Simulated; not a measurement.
Theory: DFT PBE, scalar-relativistic, plane waves, PAW, and for the lanthanide a 4f-in-core norm-conserving potential. All cells share a 690 eV cutoff and Γ-centred k meshes spaced at most about 0.3 Å⁻¹ (2π included). No spin polarisation.

These are static total energies at zero pressure.

Compare these two cells of TmInF4, each relaxed at this level.

1.

Space group R-3m:H (No. 166). a = 3.955 Å, b = 3.955 Å, c = 22.430 Å, α = 90.00°, β = 90.00°, γ = 120.00°
```
atom  site  symmetry       x       y       z
  Tm    3b       -3m  0.6667  0.3333  0.8333
  In    3a       -3m  0.0000  0.0000  0.0000
   F    6c        3m  0.6667  0.3333  0.9283
   F    6c        3m  0.0000  0.0000  0.8524
```

2.

Space group P4/mmm (No. 123). a = 4.241 Å, b = 4.241 Å, c = 7.068 Å, α = 90.00°, β = 90.00°, γ = 90.00°
```
atom  site  symmetry       x       y       z
  Tm    1a     4/mmm  0.0000  0.0000  0.0000
  In    1d     4/mmm  0.5000  0.5000  0.5000
   F    2f      mmm.  0.5000  0.0000  0.0000
   F    2g       4mm  0.0000  0.0000  0.2997
```

Question: Which form is favoured at zero pressure, and by what margin per atom?

Answer: Cell 1 is lower, by 56 meV/atom. Cell 1 has Tm and In ordered on fluorite sites, space group R-3m (No. 166), 16.9 Å³/atom and a gap of 2.92 eV on its mesh; cell 2 has space group P4/mmm (No. 123), 21.2 Å³/atom and a gap of 3.75 eV. Counting F atoms around In and Tm (those within 1.25 times the shortest such distance or 1.15 times the sum of covalent radii, 1.27 where that leaves under three; a plus sign parts nearer from farther groups; the shortest distance is added where it exceeds 1.18 times the sum of covalent radii), cell 1 has Tm 2+6, In 6+2 from 2.8 Å and cell 2 has Tm 6, In 8+8 from 3.3 Å. In cell 1, Tm has 2 F at 2.13 Å and 6 F at 2.32 Å; around In lie 6 F at 2.79 Å and 2 F at 3.31 Å (long against the sum of covalent radii); F on its first site has 1 Tm at 2.13 Å and 3 In at 2.79 Å; 1 more site not described. In cell 2, around Tm lie 6 F at 2.12 Å; In has 8 F at 3.32 Å (long against the sum of covalent radii); F on a site of symmetry mmm has 2 Tm at 2.12 Å; 1 more site not described. Both come from invented guesses. The lowest form computed isn't among them: it has space group C2 (No. 5), 22.4 Å³/atom and lies 33 meV/atom below the best shown.

Weakly bound directions are ill-defined at this level, which has no dispersion term (P4/mmm), and this can change margins and order among such cells. Kohn–Sham gaps at this level usually fall short of measured ones. Cells relaxed within their symmetry can be saddle points. Some structure types and database cells were kept out of the candidates from the start, so a known form may be missing.

The lanthanide is trivalent by construction, without f bands, f moments or other valences.
